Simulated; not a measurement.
The calculation used an electronic-structure code, DFT PBE, scalar-relativistic, plane waves, PAW. Cutoff 420 eV, Γ-centred meshes of about 0.25 Å⁻¹ or finer for metals and 0.3 Å⁻¹ for insulators (2π included), Gaussian smearing. No spin polarisation.

All energies are static (0 K, no zero-point motion).

Two relaxed structures of Mg6ZrN:

A.

```yaml
crystal:
  lattice:
    - [3.23407, 0.00000, 0.00000]
    - [0.00000, 3.23407, 0.00000]
    - [0.00000, 0.00000, 30.97922]
  atoms:
    - { symbol: Mg, position: [0.50000, 0.00000, 0.60760] }
    - { symbol: Mg, position: [0.00000, 0.50000, 0.53579] }
    - { symbol: Mg, position: [0.00000, 0.50000, 0.39240] }
    - { symbol: Mg, position: [0.50000, 0.00000, 0.46421] }
    - { symbol: Mg, position: [0.00000, 0.50000, 0.82169] }
    - { symbol: Mg, position: [0.50000, 0.00000, 0.75091] }
    - { symbol: Mg, position: [0.00000, 0.50000, 0.67936] }
    - { symbol: Mg, position: [0.00000, 0.50000, 0.10965] }
    - { symbol: Mg, position: [0.50000, 0.00000, 0.89036] }
    - { symbol: Mg, position: [0.50000, 0.00000, 0.17830] }
    - { symbol: Mg, position: [0.00000, 0.50000, 0.24909] }
    - { symbol: Mg, position: [0.50000, 0.00000, 0.32064] }
    - { symbol: Zr, position: [0.00000, 0.50000, 0.96451] }
    - { symbol: Zr, position: [0.50000, 0.00000, 0.03549] }
    - { symbol: N, position: [0.00000, 0.50000, 0.03676] }
    - { symbol: N, position: [0.50000, 0.00000, 0.96324] }
```

B.

```yaml
crystal:
  lattice:
    - [3.22126, 0.00000, 0.00000]
    - [-1.61063, 2.78970, 0.00000]
    - [0.00000, 0.00000, 18.00839]
  atoms:
    - { symbol: Mg, position: [0.33333, 0.66667, 0.13876] }
    - { symbol: Mg, position: [0.00000, 0.00000, 0.28612] }
    - { symbol: Mg, position: [0.66667, 0.33333, 0.85675] }
    - { symbol: Mg, position: [0.33333, 0.66667, 0.42813] }
    - { symbol: Mg, position: [0.00000, 0.00000, 0.56917] }
    - { symbol: Mg, position: [0.33333, 0.66667, 0.71146] }
    - { symbol: Zr, position: [0.00000, 0.00000, 0.00234] }
    - { symbol: N, position: [0.66667, 0.33333, 0.07227] }
```

Question: Which would you expect to be lower, and how large is the difference?

Answer: A is lower, by 108 meV/atom. A has space group P4/nmm (No. 129), 20.3 Å³/atom and no gap on its mesh; B has space group P3m1 (No. 156), 20.2 Å³/atom and no gap. Counting Mg or Zr atoms around N (for each partner element, those within 1.25 times its shortest distance or 1.15 times the sum of covalent radii, where it is the nearest in units of that sum or under 1.3; a plus sign parts groups by distance over the sum of covalent radii), A has N 5+1 and B has N 3+3. In A, Mg on its first site has 12 Mg at 3.19–3.23 Å; Zr has 5 N at 2.24–2.29 Å, 8 Zr at 3.17–3.23 Å and 4 Mg at 3.24 Å; N has 5 Zr at 2.24–2.29 Å and 1 Mg at 2.26 Å; 5 more sites not described. In B, around Mg on its first site lie 3 N at 2.21 Å, 3 Zr at 3.08 Å and 9 Mg at 3.22–3.24 Å; Zr is surrounded by 3 N at 2.25 Å, 6 Mg at 3.08–3.21 Å and 6 Zr at 3.22 Å; N has 3 Mg at 2.21 Å and 3 Zr at 2.25 Å; 5 more sites not described. Both come from trial cells of a structure search.

A magnetic state wasn't ruled out in cells without spin, among them P3m1. Trial moments fell under 0.15 μB along the way in P4/nmm; another start might hold them. With atoms moved at random, A came back. B had no clear such test and can be a saddle point.

Wall-clock times, where recorded: PBE single point (2 runs, 8 to 16 atoms), 12 to 44 s each on one thread; PBE cell relaxation (2 runs, 8 to 16 atoms), 2.3 to 2.4 min each on one thread; PBE phonon run, 30 min on 3 threads. They ran on Intel Xeon Platinum 8375C (Ice Lake). Launch command of the longest: `dft run input.yaml --threads 3 --pin off --max-ram 7680MiB --backend cpu --events-out ev --progress --plain --runs-dir out`. This isn't a like-for-like benchmark. The hosts were shared with other jobs. The program was a development build.
